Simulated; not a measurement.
# What a trial cell of Si2F relaxes into

Theory: DFT PBE, scalar-relativistic, plane waves, PAW. Cutoff 420 eV, Γ-centred k mesh, Gaussian smearing, no spin polarisation in the final step.

Si2F was placed on the sites of a reported MgGa2 cell (P6_3/mmc, No. 194), with F in place of Mg, Si in place of Ga, at a guessed volume.

```yaml
crystal:
  lattice:
    - [3.92226, 0.00000, 0.00000]
    - [-1.96113, 3.39677, 0.00000]
    - [0.00000, 0.00000, 6.30559]
  atoms:
    - { symbol: Si, position: [0.33333, 0.66667, 0.45000] }
    - { symbol: Si, position: [0.66667, 0.33333, 0.95000] }
    - { symbol: Si, position: [0.33333, 0.66667, 0.05000] }
    - { symbol: Si, position: [0.66667, 0.33333, 0.55000] }
    - { symbol: F, position: [0.00000, 0.00000, 0.25000] }
    - { symbol: F, position: [0.00000, 0.00000, 0.75000] }
```

Steps on the 6×6×4 mesh (6 atoms). 11 of 15 steps are shown, and the free energy counts from the last. Trial steps that were taken back and renewals of the plane-wave basis can be among the rows.

```
step  ΔF (meV/atom) V (Å³/atom) P (GPa) largest force component (eV/Å)
   1           80.0        14.00     6.53                           0.226
   2           63.8        14.65     0.66                           0.195
   4          138.7        15.31    -0.63                           1.846
   5           58.0        14.87    -1.19                           0.392
   6           51.3        15.01    -2.02                           0.484
   7           42.9        15.14    -2.49                           0.461
   9           18.8        14.98    -0.46                           0.469
  10            7.3        14.91     0.64                           0.283
  11            5.5        14.99    -0.26                           0.066
  14            0.1        15.04    -0.10                           0.025
  15            0.0        15.04    -0.09                           0.025
```

A final relaxation ran on a 12×12×6 mesh. The relaxed crystal, P6_3/mmc (No. 194):

Space group P6_3/mmc (No. 194). a = 3.902 Å, b = 3.902 Å, c = 6.839 Å, α = 90.00°, β = 90.00°, γ = 120.00°
```json
{"atom": "Si", "site": "4f", "symmetry": "3m.", "x": "0.3333", "y": "0.6667", "z": "0.4189"}
{"atom": "F", "site": "2b", "symmetry": "-6m2", "x": "0.0000", "y": "0.0000", "z": "0.2500"}
```

```yaml
Volume_per_atom: 15.03 Å³
Density: 2.77 g/cm³
Energy_over_the_elements: -0.40 eV/atom
Gap_on_the_12×12×6_mesh: 0 eV (a metal)
```

Energies over the elements count from the elements' standard structures at the same level (F₂ as a molecule), with no empirical corrections.

The final run used a 12×12×6 mesh on its 6-atom cell and 0.10 eV smearing. The k mesh leaves about 4 meV/atom of noise in metals.

A structure relaxed within its symmetry needn't be a true minimum.

Cost: 3 runs of about 0.64 core-minutes in all, on Intel Xeon 6975P-C (Granite Rapids) (shared hosts).